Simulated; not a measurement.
An input:

```yaml
crystal:
  lattice:
    - [2.4924494828, 0.0, 0.0]
    - [0.0, 2.4924494828, 0.0]
    - [0.0, 0.0, 2.4924494828]
  atoms:
    - { symbol: Ru, position: [0.0, 0.0, 0.0] }
hamiltonian:
  xc: rpbe
  pseudopotentials:
    kind: paw
    paw:
      Ru: "pseudopotentials/Ru.paw"
basis:
  ecutwfc: 420
  fft_grid_basis: typed
kpoints:
  mp_grid: { grid: [14, 14, 14], shift: [0, 0, 0] }
magnetization:
  spin_polarized: false
scf:
  occupations: { method: fermi_dirac, width: 0.1 }
  lower_state_search: "off"
output:
  stress: true
```

Output

```
Engine: dft, x86_64-unknown-linux-gnu
Pseudopotentials: kind: paw
Pseudopotential: Ru, paw, valence charge 16, recommended cutoff 420 eV (normal) 
Functional definition: RPBE
  parameter kappa = 0.804
  parameter beta = 0.06672455060314922
  exchange = rpbe_x(kappa = kappa, mu = beta*pi^2/3)
  correlation = pbe_c(beta = beta)
Crystal: 1 atoms, lattice volume = 15.484 Å³
Basis set: ecut = 420 eV, 305 PW (Γ)
Bands: 12, of which v1, the nominal top of the filled ones, is band 8 counted from 1 (7 counted from 0)
Symmetry: 48 space group operations
Space group: Pm-3m (ITA 221), of the structure as read, at distance tolerance 2.5e-5 Å
k-points: 120 of 2744
Non-local potential: Ru, projectors of the file, l = 0: 3, l = 1: 2, l = 2: 2, l = 3: 1
PAW form: soft (Blöchl's): semilocal exchange-correlation on the pseudo side does not see the compensation charge
PAW frozen core: Ru, regenerated for the run's functional, and the local potential with it (the file was generated under x = pbe(κ = 0.804, μ = 0.2195149727645171), c = pbe(β = 0.06672455060314922))
PAW one-centre angular grid: Ru, 590 points (default); XC on 64 Gauss nodes
Initial density: superposition of atomic densities (neutral atoms: chi_scale 0, normalization atom), corrected by the library's trained network
Initial wavefunctions: pseudopotential atomic-orbital guess
Functional: x = rpbe, c = pbe(β = 0.06672455060314922)
SCF iter   1: F=—  HF=-5884.877889 eV  |F-HF|=—  |Δ(HF+E_count)|=         —  Δρ=8.30e-3  dr2=2.49e-3  ethr=1.77e-3  ⟨swp⟩=5.0  Hψ=8068  notcnv=0
SCF iter   2: F=—  HF=-5884.877940 eV  |F-HF|=—  |Δ(HF+E_count)|=   5.13e-5  Δρ=4.75e-3  dr2=8.81e-4  ethr=1.56e-5  ⟨swp⟩=2.2  Hψ=2937  notcnv=0
SCF iter   3: F=—  HF=-5884.878293 eV  |F-HF|=—  |Δ(HF+E_count)|=   3.53e-4  Δρ=3.40e-4  dr2=4.30e-6  ethr=5.51e-6  ⟨swp⟩=2.0  Hψ=1675  notcnv=0
SCF iter   4: F=—  HF=-5884.878293 eV  |F-HF|=—  |Δ(HF+E_count)|=   5.33e-7  Δρ=1.47e-4  dr2=3.09e-6  ethr=2.69e-8  ⟨swp⟩=2.0  Hψ=2402  notcnv=0
iter 5 did not close the SCF: its close was put off for the readings that it lacked (scf_convergence_deferred on its scf_iter line)
SCF iter   5: F=-5884.878293 eV  HF=-5884.878293 eV  |F-HF|=5.04e-8  |Δ(HF+E_count)|=   8.45e-7  Δρ=2.23e-5  dr2=2.51e-8  ethr=1.93e-8  ⟨swp⟩=2.4  Hψ=2089  notcnv=0
SCF iter   6: F=-5884.878293 eV  HF=-5884.878293 eV  |F-HF|=1.99e-9  |Δ(HF+E_count)|=   5.32e-8  Δρ=7.71e-6  dr2=2.09e-9  ethr=1.57e-10  ⟨swp⟩=2.0  Hψ=4901  notcnv=0
SCF 1 converged in 6 iterations: F = -5884.878293 eV  dr2 = 2.09e-9
SCF converged after 6 iterations
Free energy (F): -5884.878293 eV
Harris-Foulkes:  -5884.878293 eV  (|F-HF|=1.99e-9)
Internal energy: -5884.827179 eV  (E = F + TS)
E sigma→0 (E₀):  -5884.852736 eV
Entropy (-TS):   -0.051114 eV (-51.114 meV/atom)
Fermi energy:    20.311161 eV
--- Per-component energies (eV) ---
  E_band       = -101.510729
  E_kinetic    = 516.282950
  E_local      = -1475.444843  (includes V_loc(G=0)·N_el)
  E_nonlocal   = 344.799580
  E_hartree    = 487.030359
  E_xc         = -190.166486
  E_vxc        = -238.379277  (∫ρ·V_xc dr)
  E_paw        = -3469.060308  (= ΣΔE_a)
  E_vpaw       = -222.830440  (= ΣTr[D̂ρ^β])
  E_aug_tail   = -0.000148  (compensation charges beyond the density's cutoff)
  E_ewald      = -2098.168086
  E_core_change = -0.100197  (= ΣΔE_core)
  E_smearing   = -0.051114  (= −TS)
  E_closure    = 0.000000  (closes the sum)
  Σ components = -5884.878293   (vs F -5884.878293, Δ=0.00e0)
--- Stress (GPa, compression-positive) ---
        9.393862      -0.000000       0.000000
        0.000000       9.393862       0.000000
        0.000000      -0.000000       9.393862
  P = ⅓ Tr σ = 9.3939 GPa (93.939 kbar)
```

Time and hardware: the RPBE equation of state behind this took 1.2 s of wall time on 2 threads of Intel Xeon Platinum 8259CL (Skylake/Cascade Lake). The host was shared, so the time is rough. The program was a development build.
